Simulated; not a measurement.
An input:

```yaml
crystal:
  lattice:
    - [-1.3984527048, 1.3984527048, 1.3984527048]
    - [1.3984527048, -1.3984527048, 1.3984527048]
    - [1.3984527048, 1.3984527048, -1.3984527048]
  atoms:
    - { symbol: Ni, position: [0.0, 0.0, 0.0], spin: 0.8 }
hamiltonian:
  xc: rpbe
  pseudopotentials:
    kind: paw
    paw:
      Ni: "pseudopotentials/Ni.paw"
basis:
  ecutwfc: 420
  fft_grid_basis: typed
kpoints:
  mp_grid: { grid: [16, 16, 16], shift: [0, 0, 0] }
magnetization:
  spin_polarized: true
scf:
  occupations: { method: fermi_dirac, width: 0.05 }
relax:
  max_steps: 60
  f_tol: 0.01
  cell: {}
```

Terminal output

```
Engine: dft, aarch64-unknown-linux-gnu
Pseudopotentials: kind: paw
Pseudopotential: Ni, paw, valence charge 18, recommended cutoff 420 eV (normal) 
Functional definition: RPBE
  parameter kappa = 0.804
  parameter beta = 0.06672455060314922
  exchange = rpbe_x(kappa = kappa, mu = beta*pi^2/3)
  correlation = pbe_c(beta = beta)
Crystal: 1 atoms, lattice volume = 10.940 Å³
Basis set: ecut = 420 eV, 201 PW (Γ), exchange–correlation on 36×36×36 points (8 copies of the dense FFT grid, shifted against one another)
Bands: 14, of which v1, the nominal top of the filled ones, is band 9 counted from 1 (8 counted from 0)
Symmetry: 48 space group operations
Space group: Im-3m (ITA 229), of the structure as read, at distance tolerance 2.2e-5 Å
Magnetic group: BNS 229.140 (UNI 1642), of the structure as read, at distance tolerance 2.2e-5 Å
k-points: 145 of 4096
Non-local potential: Ni, projectors of the file, l = 0: 3, l = 1: 2, l = 2: 3, l = 3: 1
PAW form: soft (Blöchl's): semilocal exchange-correlation on the pseudo side does not see the compensation charge
PAW frozen core: Ni, regenerated for the run's functional, and the local potential with it (the file was generated under x = pbe(κ = 0.804, μ = 0.2195149727645171), c = pbe(β = 0.06672455060314922))
PAW one-centre angular grid: Ni, 590 points (default); XC on 64 Gauss nodes
Initial density: superposition of atomic densities (chi_scale 0.1, normalization cell)
Starting moments: Σ|m| = 0.8 μB on 1 of 1 site
Initial wavefunctions: pseudopotential atomic-orbital guess
Functional: x = rpbe, c = pbe(β = 0.06672455060314922)
iter 1 solved again at ethr=2.41e-3 eV; its pass at ethr=3.10e-3 eV (dr2=4.34e-1 eV) is discarded
SCF iter   1: F=—  HF=-5843.756220 eV  |F-HF|=—  |Δ(HF+E_count)|=         —  Δρ=5.38e-2 (↑2.54e-2 ↓5.38e-2)  dr2=4.38e-1  dr2_m=2.19e-2  M=0.759 μB ∫|m|=0.801 μB  β_m=0.30  ethr=2.41e-3  ⟨swp⟩=1.0  Hψ=27539  notcnv=0
Mixer restart at iter 1: flushing history
SCF iter   2: F=—  HF=-5843.764805 eV  |F-HF|=—  |Δ(HF+E_count)|=   8.59e-3  Δρ=3.92e-2 (↑3.92e-2 ↓2.78e-2)  dr2=2.16e-1  dr2_m=5.95e-3  M=0.714 μB ∫|m|=0.770 μB  β_m=0.24  ethr=2.41e-3  ⟨swp⟩=2.3  Hψ=6792  notcnv=0
SCF iter   3: F=—  HF=-5843.930395 eV  |F-HF|=—  |Δ(HF+E_count)|=         —  Δρ=1.77e-2 (↑1.24e-2 ↓1.77e-2)  dr2=3.00e-2  dr2_m=3.66e-3  M=0.670 μB ∫|m|=0.721 μB  β_m=0.24  ethr=1.20e-3  ⟨swp⟩=2.0  Hψ=7558  notcnv=0  defer=125
Mixer restart at iter 3: flushing history
...
SCF iter   4: F=—  HF=-5844.648257 eV  |F-HF|=—  |Δ(HF+E_count)|=   5.00e-6  Δρ=3.34e-5 (↑3.34e-5 ↓1.75e-5)  dr2=1.37e-8  dr2_m=7.44e-9  M=0.565 μB ∫|m|=0.645 μB  β_m=0.70  ethr=4.60e-9  ⟨swp⟩=1.0  Hψ=4060  notcnv=0
SCF iter   5: F=—  HF=-5844.648259 eV  |F-HF|=—  |Δ(HF+E_count)|=   1.37e-6  Δρ=8.07e-6 (↑7.32e-6 ↓8.07e-6)  dr2=5.53e-9  dr2_m=1.41e-9  M=0.565 μB ∫|m|=0.645 μB  β_m=0.85  ethr=7.62e-11  ⟨swp⟩=2.2  Hψ=6247  notcnv=0
SCF iter   6: F=—  HF=-5844.648259 eV  |F-HF|=—  |Δ(HF+E_count)|=   1.22e-7  Δρ=2.24e-6 (↑2.24e-6 ↓1.73e-6)  dr2=1.64e-10  dr2_m=1.01e-10  M=0.565 μB ∫|m|=0.645 μB  β_m=0.92  ethr=3.07e-11  ⟨swp⟩=2.0  Hψ=6591  notcnv=0
SCF iter   7: F=—  HF=-5844.648259 eV  |F-HF|=—  |Δ(HF+E_count)|=   9.17e-8  Δρ=4.87e-7 (↑4.87e-7 ↓2.60e-7)  dr2=2.50e-12  dr2_m=4.04e-12  M=0.565 μB ∫|m|=0.645 μB  β_m=0.96  ethr=1.00e-12  ⟨swp⟩=2.0  Hψ=6773  notcnv=0
SCF iter   8: F=-5844.648259 eV  HF=-5844.648259 eV  |F-HF|=9.09e-13  |Δ(HF+E_count)|=  3.10e-10  Δρ=1.08e-7 (↑1.08e-7 ↓7.83e-8)  dr2=1.68e-12  dr2_m=2.86e-14  M=0.565 μB ∫|m|=0.645 μB  ethr=1.00e-12  ⟨swp⟩=4.0  Hψ=16912  notcnv=0
SCF 5 converged in 8 iterations: F = -5844.648259 eV  dr2 = 1.68e-12
relax step   5: F+E_penalty+E_count = -5844.64825897 eV  Δ(F+E_penalty+E_count) = -1.856e-4 eV  max|allowed force component| = 0.000e0 eV/Å  Δτ_max = 0.0000 Å  P = -0.038 GPa  Ω = 11.312 Å³  stress off target by 3.82e-2 GPa  SCF on the basis re-selected at this cell (its energy is not comparable with the rows above)  (8 SCF iters)
basis re-selected at this cell: Δ(F+E_penalty+E_count) = -1.856e-4 eV, ΔP = -0.043 GPa vs the last step (what re-selecting the basis moved, of the pressure what is left beyond the Pulay correction that the steps carried, after the strain that the cell walked since its last selection, with what the two solves' SCF thresholds leave and, on support functions, any second-order correction that the steps lacked; it is no measure of the basis error at this ecutwfc). This SCF's stress stands 3.82e-2 GPa from its target on what of the cell is left free (relax.cell.stress_tol is 5.00e-2 GPa) and its largest allowed force component is 0.00e0 eV/Å (relax.f_tol is 1.00e-2 eV/Å): within both
SCF converged after 8 iterations
Magnetization: 0.5654 μB (9.2827 up, 8.7173 down)
Absolute magnetization: 0.6456 μB (∫|ρ↑−ρ↓|, with the PAW one-centre terms)
Spin contamination: 0.0065 ħ² per cell (⟨S²⟩ above its minimum at these occupations)
Per-site moments (μB) at R_I (Å): [(0.6017440680853979, 1.0103501110159014)]
Free energy (F): -5844.648259 eV
Harris-Foulkes:  -5844.648259 eV  (|F-HF|=9.09e-13)
Internal energy: -5844.635167 eV  (E = F + TS)
E sigma→0 (E₀):  -5844.641713 eV
Entropy (-TS):   -0.013092 eV (-13.092 meV/atom)
Fermi energy:    17.325984 eV
--- Per-component energies (eV) ---
  E_band       = -295.346255
  E_kinetic    = 281.451604
  E_local      = -3503.558075  (includes V_loc(G=0)·N_el)
  E_nonlocal   = 636.887003
  E_hartree    = 1462.759997
  E_xc         = -84.338088
  E_vxc        = -108.589685  (∫ρ·V_xc dr)
  E_paw        = -1636.148232  (= ΣΔE_a)
  E_vpaw       = -527.057611  (= ΣTr[D̂ρ^β])
  E_aug_tail   = 0.000616  (compensation charges beyond the density's cutoff)
  E_ewald      = -3001.645646
  E_core_change = -0.044345  (= ΣΔE_core)
  E_smearing   = -0.013092  (= −TS)
  E_closure    = -0.000000  (closes the sum)
  Σ components = -5844.648259   (vs F -5844.648259, Δ=0.00e0)
--- Forces (eV/Å), atoms counted from 1 ---
  atom   1  Ni     0.00000000    -0.00000000     0.00000000
  max |Σ_I F_I| component: 4.11e-33 eV/Å
--- Stress (GPa, compression-positive) ---
       -0.038162      -0.000000       0.000000
       -0.000000      -0.038162       0.000000
       -0.000000      -0.000000      -0.038162
  P = ⅓ Tr σ = -0.0382 GPa (-0.382 kbar)
--- Relaxed structure (4 steps of the walk, 4 accepted, 1 SCFs on fresh bases) ---
  F+E_penalty+E_count = -5844.64825897 eV   max|allowed force component| = 0.000e0 eV/Å   (the final SCF, on the basis selected at the relaxed cell)
  cell:  # Å, volume = 11.3115 Å³
    - [-1.4141234147170882, 1.4141234147170882, 1.4141234147170882]
    - [1.4141234147170882, -1.4141234147170882, 1.4141234147170882]
    - [1.4141234147170882, 1.4141234147170882, -1.4141234147170882]
  atoms:
    - { symbol: Ni, position: [0.0, 0.0, 0.0] }
```

The RPBE relaxation behind this needed 8.9 s (wall time) on 2 threads of Arm Neoverse V2. The host was shared, so the time is rough. The program was a development build.
